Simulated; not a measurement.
## ScMo: competing structures

The calculation used an electronic-structure code, DFT PBE, scalar-relativistic, plane waves, PAW. Settings: cutoff 420 eV, Γ-centred meshes spaced at most about 0.3 Å⁻¹, and about 0.25 Å⁻¹ or finer for metals (2π included), Gaussian smearing. No spin polarisation.

Energies over the elements count from the elements' standard structures at the same level, with no fitted energy shifts.

Temperature and zero-point effects are left out. The comparison covers the computed candidates alone.

Invented guesses were relaxed alike, and ends that match in structure were merged. ΔE counts from the first row. Coordination counts all near atoms (those within 1.25 times the shortest distance at each site; a plus sign parts nearer from farther groups). The ends were matched against large subsets of the Crystallography Open Database and the Materials Project, so a missing match doesn't prove that a structure is unreported.

| # | reached from | type and space group | atoms | Å³/atom | coordination | ΔE (meV/atom) | gap on mesh (eV) | in databases |
| --- | --- | --- | --- | --- | --- | --- | --- | --- |
| 1 | FeB type (Pnma) | Pnma (No. 62) | 8 | 20.0 | Sc 13, Mo 2+5 | 0 | 0.00 | no match |
| 2 | caesium chloride type (Pm-3m) | caesium chloride, Pm-3m (No. 221) | 2 | 18.2 | Sc 8+6, Mo 8+6 | 154 | 0.00 | no match |
| 3 | LuTe type (Fm-3m) | rock salt, Fm-3m (No. 225) | 2 | 20.0 | Sc 6, Mo 6 | 896 | 0.00 | no match |

The lowest: Space group Pnma (No. 62), orthorhombic, a = 9.301 Å, b = 3.301 Å, c = 5.204 Å. Sc has 5 Mo at 2.88–2.99 Å, 6 Sc at 3.18–3.30 Å and 2 Mo at 3.25–3.37 Å; around Mo lie 2 Mo at 2.45 Å, 5 Sc at 2.88–2.99 Å, 2 Sc at 3.25–3.37 Å and 2 Mo at 3.30 Å. Its energy over the elements is +0.24 eV/atom. It can't be a ground state, since the elements alone are lower. An observed structure of this formula, if there is one, may be missing.

```xyz
8
Lattice="9.3010 0.0000 0.0000 0.0000 3.3012 0.0000 0.0000 0.0000 5.2040" Properties=species:S:1:pos:R:3 pbc="T T T"
Sc    1.9281    0.8253    0.6350
Sc    7.3728    2.4759    4.5690
Sc    2.7224    2.4759    3.2370
Sc    6.5786    0.8253    1.9670
Mo    0.3043    0.8253    3.4552
Mo    8.9966    2.4759    1.7488
Mo    4.3462    2.4759    0.8532
Mo    4.9548    0.8253    4.3508
```

The second: Space group Pm-3m (No. 221), cubic, a = 3.317 Å. Around Sc lie 8 Mo at 2.87 Å and 6 Sc at 3.32 Å; Mo has 8 Sc at 2.87 Å and 6 Mo at 3.32 Å. Counting all near atoms, the first has Sc 13, Mo 2+5 and the second has Sc 8+6, Mo 8+6. Cells relaxed within their symmetry can be saddle points. Some structure types and database cells were kept out of the candidates from the start, so a known form may be missing.
